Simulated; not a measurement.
## 33S NMR of the central transition in SnS2 under strain

Cell: an entry of the Crystallography Open Database (COD), relaxed with PBE at fixed cell and then changed (z compressed by 3 %, ions relaxed).

```
Sn S
1.0
     3.60500    0.00000    0.00000
    -1.80250    3.12202    0.00000
     0.00000    0.00000    5.29620
Sn S
1 2
Direct
  0.00000 0.00000 0.00000
  0.66667 0.33333 0.72250
  0.33333 0.66667 0.27750
```

Atoms are numbered from 1 in the order listed; like atoms form one site, named after its first atom.

Computed with an electronic-structure code: DFT, PBE, plane waves and PAW, scalar-relativistic, 420 eV cutoff, Γ-centred 14×14×8 k-points, Fermi–Dirac smearing 0.02 eV.

33S has I = 3/2 and Q = -69.40 mb (Pyykkö 2018); at 35.2 T its Larmor frequency is ν₀ = 115.2 MHz. Only the quadrupole interaction is simulated: positions count from each site's isotropic chemical shift, and shift anisotropy, dipolar and J coupling are left out.

Simulated pattern of one S site (static powder, Gaussian broadening 2 kHz):

offset (kHz), height and a bar:
```
   -29.20          3 
   -27.18         81 ########################
   -25.15        100 ##############################
   -23.12         64 ###################
   -21.09         51 ###############
   -19.06         44 #############
   -17.03         40 ############
   -15.00         38 ###########
   -12.98         36 ##########
   -10.95         35 ##########
    -8.92         33 #########
    -6.89         33 #########
    -4.86         32 #########
    -2.83         32 #########
    -0.80         31 #########
     1.22         26 #######
     3.25         27 #######
     5.28         29 ########
     7.31         31 #########
     9.34         36 ##########
    11.37         45 #############
    13.40         71 #####################
    15.42         57 #################
    17.45          2
```

Question: Which |C_Q| and η does the pattern imply?

Answer: The pattern spans 42.0 kHz before broadening and its centre of gravity is at -8.06 kHz, which fixes P_Q; the places of the horns and steps fix η. That gives P_Q = 6.09 MHz, |C_Q| = 6.09 MHz and η = 0.00. The sign of C_Q can't be read from the pattern.

An axis of threefold or higher order runs through S, so V_zz lies along it and η is zero.

Without spin–orbit coupling (the program notes it for Sn) the gradients can shift by some per cent, and by up to a factor of two, as the program warns. At this changed cell the PBE pressure is 9 GPa.

Run time: the run behind this (3 atoms in its input) took 18 s of wall time on one thread of Intel Xeon 6975P-C (Granite Rapids), with a peak memory of 0.56 GiB. The command was `dft run input.yaml --threads 1 --pin off --max-ram 3072MiB --backend cpu --events-out ev --progress --plain --runs-dir out`. The host was shared with other jobs. The program was a development build.
